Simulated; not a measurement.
GdBPd3: what a change of scf.occupations.width, scf.occupations.method, scf.convergence.dr2_threshold does

Computed with a plane-wave PAW code (scalar-relativistic, PAW set soft_2): PBE, collinear spin, 420 eV cutoff, k-mesh 8×8×8. These are the settings of the reference run.

Cell:

```xyz
5
Lattice="4.3373 0.0000 0.0000 0.0000 4.3373 0.0000 0.0000 0.0000 4.3373" Properties=species:S:1:pos:R:3 pbc="T T T"
Gd    0.0000    0.0000    0.0000
Pd    0.0000    2.1687    2.1687
Pd    2.1687    0.0000    2.1687
Pd    2.1687    2.1687    0.0000
B     2.1687    2.1687    2.1687
```

The reference run of this cell is solved again as a single point with these keys changed:

| key | reference run | changed run |
| --- | --- | --- |
| scf.occupations.width | 0.05 | not typed |
| scf.occupations.method | gaussian | tetrahedron |
| scf.convergence.dr2_threshold | not typed | 1e-11 |

Problem. Does this change matter?

Solution. 

```
                                    quantity  reference run  changed run
energy, changed less reference (meV an atom)              0          1.2
                              pressure (GPa)            0.0          0.0
                        largest force (eV/Å)           0.00         0.00
                        gap on the mesh (eV)           0.00         0.00
                     moment of the cell (μB)           7.07         7.04
```

The energy moves by 1.2 meV an atom (0.01 eV for the cell). It took 23 iterations.

Caveats: the reference run: Gd without a U keeps its half-filled shell, but its 4f levels lie too near the Fermi level; the reference run: open f or d shells may hold a state above the lowest; a single point, atoms not relaxed again; the program warns that forces and stress by tetrahedra needn't match the slope of the energy.

Timing: of two timed runs behind this (inputs of 5 atoms), the shorter needed 5.2 s of wall time and the longer 12 s, on 8 threads of Arm Neoverse V1. Of these: PBE cell relaxation, 12 s. Launch command: `dft run input.yaml --threads 8 --pin off --max-ram 14336MiB --backend cpu --events-out ev --progress --plain --runs-dir out`. The hosts were shared, and the program was a development build.
